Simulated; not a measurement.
TeRu:

```
Ru Te
1.0
     1.89754    3.28664    0.00000
    -5.69262    3.28664    0.00000
     0.00000    0.00000    3.70381
Ru Te
2 2
Direct
  0.00000 0.00000 0.00000
  0.50000 0.50000 0.00000
  0.50000 0.83333 0.50000
  0.00000 0.33333 0.50000
```

The cell comes from a database or a generator and needn't be the stable form of this composition.

The cell isn't the ideal one: another cell of the same crystal, with 4 atoms.

Base run:

| Property | Result |
| --- | --- |
| Program | unnamed code |
| Functional | LDA |
| Potentials or basis | built-in PAW |
| Cutoff | 420 eV (not typed: the program's choice for these potentials) |
| k mesh | 5 × 3 × 5 |
| Occupations | gaussian, width 0.05 eV |
| Spin | collinear spin, antiferromagnetic start |
| Starting moments | [1.0, -1.0, 0.0, 0.0] μB |
| Hubbard terms | Ru d U = 2 eV |

Its results: band gap on the k mesh none (metal or under the smearing width); pressure -20.5 GPa; net moment 0.00 μB per cell; site moments Ru +0.11, -0.11; Te -0.00, +0.00 μB; largest force 0.021 eV/Å.

Question: The run is repeated on the same cell with these changes: functional from LDA to PBEsol. What comes out?

Answer: Band gap on the k mesh none (metal or under the smearing width); pressure -18.0 GPa; net moment 0.00 μB per cell; site moments Ru +0.47, -0.47; Te -0.01, +0.01 μB; largest force 0.054 eV/Å.

PBEsol binds less tightly than LDA, so the same cell stands under more pressure.

Caveats: the magnetic or orbital state may not be the lowest; the PAW data sets come from PBE, with cores solved anew for the run's functional, which leaves a small shift of forces and pressure; the U is typed as a test and isn't derived for this compound.

Wall-clock times with 4 atoms in the input: LDA+U single point, 2.1 min; PBEsol+U single point, 2.5 min. They ran on 2 threads of Intel Xeon at 2.7 GHz. Launch command: `dft run input.yaml --threads 2 --pin off --max-ram 5632MiB --backend cpu --events-out ev --progress --plain --runs-dir out`. The times give a sense of scale, and aren't a controlled comparison. The hosts were shared, and the program was a development build.
